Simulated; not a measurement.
This Li2Hf2O structure is the end of a relaxation. The cell was found from a structure generator's guess, not taken from experiment.

The calculation used DFT PBE, scalar-relativistic, plane waves, PAW. Cutoff 420 eV, Γ-centred mesh, Gaussian smearing, no spin polarisation.

```
Li Hf O
1.0
     2.72478   -5.04985    0.00000
     2.72478    5.04985    0.00000
     0.00000    0.00000    3.43304
Li Hf O
2 2 1
Direct
  0.00000 0.00000 0.00000
  0.50000 0.50000 0.00000
  0.20468 0.79532 0.50000
  0.79532 0.20468 0.50000
  0.00000 0.00000 0.50000
```

Formation energies are uncorrected and refer to the elements' standard structures at the same level (O₂ as a molecule).

Task: Find its symmetry and describe it.

Result: Cmmm (No. 65). Conventional cell: a = 5.450 Å, b = 10.100 Å, c = 3.433 Å. Li on its first site is surrounded by 2 O at 1.72 Å, 4 Hf at 2.69 Å and 2 Li at 2.72 Å; Li on its second site has 2 Li at 2.72 Å; Hf is surrounded by 1 O at 2.07 Å, 2 Li at 2.69 Å, 2 Hf at 2.87 Å, 2 Hf at 3.43 Å and 2 Li at 3.44 Å; O is surrounded by 2 Li at 1.72 Å and 2 Hf at 2.07 Å.

Task: What is its formation energy per atom?

Result: −0.45 eV/atom.

Task: Is it a metal?

Result: There is no gap on the 8×8×12 mesh, but valence and conduction bands overlap by only 0.17 eV, so at this level it is a semimetal.

The last run used an 8×8×12 mesh (in the run's order of axes) for its 5-atom cell and Gaussian smearing of 0.10 eV. Spin–orbit coupling, which can matter for Hf, is left out. The zero gap may come from the functional, which often closes small gaps, or the cell may be a true semimetal. Symmetry constrained the relaxation, so the result can be a saddle point. Another cell of Li2Hf2O relaxed alike, in Cmmm, lies 296 meV/atom lower, so this cell isn't the stable form at this level.

Wall time of the runs with 5 atoms in the input, where recorded: PBE single point, 8 s; PBE cell relaxation (4 runs), 48 s to 6.9 min each. They ran on one thread of Intel Xeon at 2.5 GHz (Skylake/Cascade Lake). Launch command: `dft run input.yaml --threads 1 --pin off --max-ram 2560MiB --backend cpu --events-out ev --progress --plain --runs-dir out`. The times give a sense of scale, and aren't a controlled comparison. The hosts were shared, and the program was a development build.
